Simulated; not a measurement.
An input and the part of its output that reports the observables at the nuclei.

The cell is a COD entry, relaxed with PBE at fixed cell and then changed (z stretched by 3 %, ions relaxed).

```yaml
crystal:
  lattice:
    - [3.33, -5.825, 0.0]
    - [3.33, 5.825, 0.0]
    - [-2.07131, 0.0, 6.5196013]
  atoms:
    - { symbol: Ga, position: [0.2177986775, 0.7226140406, 0.9951764973] }
    - { symbol: Ga, position: [0.7226140406, 0.2177986775, 0.4951764973] }
    - { symbol: Ga, position: [0.586067182, 0.4147982945, -0.0016749369] }
    - { symbol: Ga, position: [0.4147982945, 0.586067182, 0.4983250631] }
    - { symbol: Se, position: [0.6241682728, 0.0965784762, 0.1060058586] }
    - { symbol: Se, position: [0.0965784762, 0.6241682728, 0.6060058586] }
    - { symbol: Se, position: [0.2494955671, 0.4061688657, 0.1119619339] }
    - { symbol: Se, position: [0.4061688657, 0.2494955671, 0.6119619339] }
    - { symbol: Se, position: [0.9510549486, 0.7908556749, 0.1409306471] }
    - { symbol: Se, position: [0.7908556749, 0.9510549486, 0.6409306471] }
kpoints:
  mp_grid: { grid: [8, 8, 7] }
scf:
  occupations: { method: fermi_dirac, width: 0.02 }
hamiltonian:
  xc: pbe
  pseudopotentials: { kind: paw }
output:
  forces: true
  stress: true
  populations: true
  efg: { quadrupole_moments_barn: { Ga: 0.107 }, contact_densities: true }
  write_density: true
  write_potential: true
  elf: true
  volumetric_format: npy
relax:
  f_tol: 0.02
  max_steps: 60
```

```sh
dft run input.yaml --threads 4 --pin off --max-ram 8192MiB --backend cpu --events-out ev --progress --plain --runs-dir out
```

The run relaxes the ions first, and the block belongs to the relaxed positions.

Of the output, the block on the nuclei alone is shown; the set-up, the SCF iterations, energies, forces and stress are cut. One atom of each set with nearly equal values is shown.

```
--- PAW observables at the nuclei: V_zz in 10²¹ V/m², potentials from the cell's mean, atoms counted from 1 ---
  atom   1  Ga V_zz =    -4.586504   η = 0.2861   by run symmetry: allowed   C_q = -11.8664 MHz
            electrostatic potential = -4128.961183 V   contact ρ = 187416.142938 e/Å³
  atom   3  Ga V_zz =    -5.089048   η = 0.1932   by run symmetry: allowed   C_q = -13.1666 MHz
            electrostatic potential = -4128.957621 V   contact ρ = 187415.986417 e/Å³
  atom   5  Se V_zz =   -18.934458   η = 0.1409   by run symmetry: allowed
            electrostatic potential = -4708.571973 V   contact ρ = 262886.987972 e/Å³
  atom   7  Se V_zz =   -17.609572   η = 0.1439   by run symmetry: allowed
            electrostatic potential = -4708.547108 V   contact ρ = 262886.730948 e/Å³
  atom   9  Se V_zz =   -33.566494   η = 0.3606   by run symmetry: allowed
            electrostatic potential = -4709.333748 V   contact ρ = 262886.840564 e/Å³
```

The relaxation (4 steps) took 2.6 min of wall time (9.9 min of CPU time) and 2.6 GiB at its peak, on 4 threads of AMD EPYC 9R14 (Zen 4) (x86_64; 16 cores open to the job, memory cap 8.0 GiB, no GPU), a shared host with a load of 0.2 a core.
